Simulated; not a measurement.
## PbO-type YN

Level of theory: DFT, PBEsol, scalar-relativistic, no spin polarisation; plane waves to 420 eV with PAW datasets, 8×8×10 k-mesh, Gaussian smearing of 0.05 eV. The datasets are the program's generated set soft_2.

Space group P4/nmm:1 (No. 129). a = 4.214 Å, b = 4.214 Å, c = 3.379 Å, α = 90.00°, β = 90.00°, γ = 90.00°
| atom | site | symmetry | x | y | z |
| --- | --- | --- | --- | --- | --- |
| Y | 2c | 4mm | 0.5000 | 0.0000 | 0.2561 |
| N | 2a | -4m2 | 0.0000 | 0.0000 | 0.0000 |

The start was a prototype's sites filled with these elements. The Crystallography Open Database lists the compound in space group Fm-3m (rock salt), so this is a trial structure.

The cell above was scaled in volume, and shape and atoms were relaxed at each volume within its symmetry. Energies are counted from the cell above.

Cell and atoms are those of this level's equilibrium.

| V (Å³/atom) | ΔE (meV/atom) | P from the stress (GPa) |
| --- | --- | --- |
| 14.406 | 4.66 | 2.63 |
| 14.706 | 1.11 | 1.27 |
| 15.006 | 0.00 | 0.01 |
| 15.306 | 0.98 | -1.08 |
| 15.607 | 3.73 | -1.94 |

Question: Do the energies and the pressures agree? Compare −ΔE/ΔV between neighbouring points (1 meV/Å³ = 0.1602 GPa) with the mean of their pressures.

Answer: 
```
interval (Å³/atom)  −ΔE/ΔV (GPa)  mean P (GPa)
    14.41 to 14.71           1.9           2.0
    14.71 to 15.01           0.6           0.6
    15.01 to 15.31          -0.5          -0.5
    15.31 to 15.61          -1.5          -1.5
```
They differ by 0.06 GPa at most.

Question: What do the two routes give for V0, B0 and B0′?

Answer: A third-order Birch–Murnaghan fit of the energies: V0 = 15.01 Å³/atom, B0 = 56 GPa, B0′ = 6.9. A polynomial of P in ln V, with B = −dP/d ln V at P = 0: V0 = 15.01 Å³/atom, B0 = 59 GPa, B0′ = 6.2. B0′ isn't converged to its last digit.

B0·V0 = 55.5 GPa × 15.01 Å³ = 5.20 eV/atom sets the scale: near the minimum ΔE ≈ ½ B0 V0 x², with x = V/V0 − 1, and a pressure of 0.6 GPa squeezes the volume by about 1 %. At the ends of the curve: x = −4.0 % predicts 4.2 meV/atom and the run gives 4.7; x = +4.0 % predicts 4.1 meV/atom and the run gives 3.7. Compression costs more and expansion less than the parabola says, since the crystal stiffens as it shrinks; B0′ measures that.

Wall time of the runs with 4 atoms in the input, where recorded: PBEsol single point, 12 s; PBEsol fixed-volume relaxation (4 runs), 14 to 19 s each. They ran on 4 threads (processor not recorded). The times give a sense of scale, and aren't a controlled comparison. The program was a development build.
